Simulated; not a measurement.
## BeS: rattling a relaxed structure

The cell was reached from a generator's guess, though it ends in a space group that the Crystallography Open Database lists for this formula.

Theory: DFT PBE, scalar-relativistic, plane waves, PAW. Settings: cutoff 420 eV, Γ-centred mesh 8×8×8 on the computed 2-atom cell, Gaussian smearing of 0.02 eV; no spin polarisation.

The cell below (2 atoms, space group F-43m (No. 216)) is relaxed within its symmetry.

```yaml
crystal:
  lattice:
    - [0.00000, 2.43801, 2.43801]
    - [2.43801, 0.00000, 2.43801]
    - [2.43801, 2.43801, 0.00000]
  atoms:
    - { symbol: Be, position: [0.25000, 0.25000, 0.25000] }
    - { symbol: S, position: [0.50000, 0.50000, 0.50000] }
```

For the test a repeat of it with 8 atoms (edges 3.45, 5.97, 5.97 Å) was strained at random (σ = 1.5 % a component), the atoms were moved at random (σ = 0.15 Å), and all was relaxed again on a coarse 4×4×4 mesh (in the run’s order of axes) with 0.10 eV smearing, with no symmetry imposed.

**Question.** What happens?

**Answer.** It returns, within 1 meV/atom of the unmoved cell on that mesh and with the same symmetry when read at 0.1 Å (Imm2 at 0.01 Å, so small strains and shifts remain). So it is stable against the distortions that fit this cell and that this random move excites. Modes that don't fit the cell aren't tested.

Wall time of the runs, where recorded: PBE single point (8 atoms), 7.9 s; PBE cell relaxation (2 runs, 2 to 8 atoms), 3.6 to 99 s each. They ran on one thread of Arm Neoverse N1. The times give a sense of scale, and aren't a controlled comparison. The hosts were shared, so the times are rough. The program was a development build.
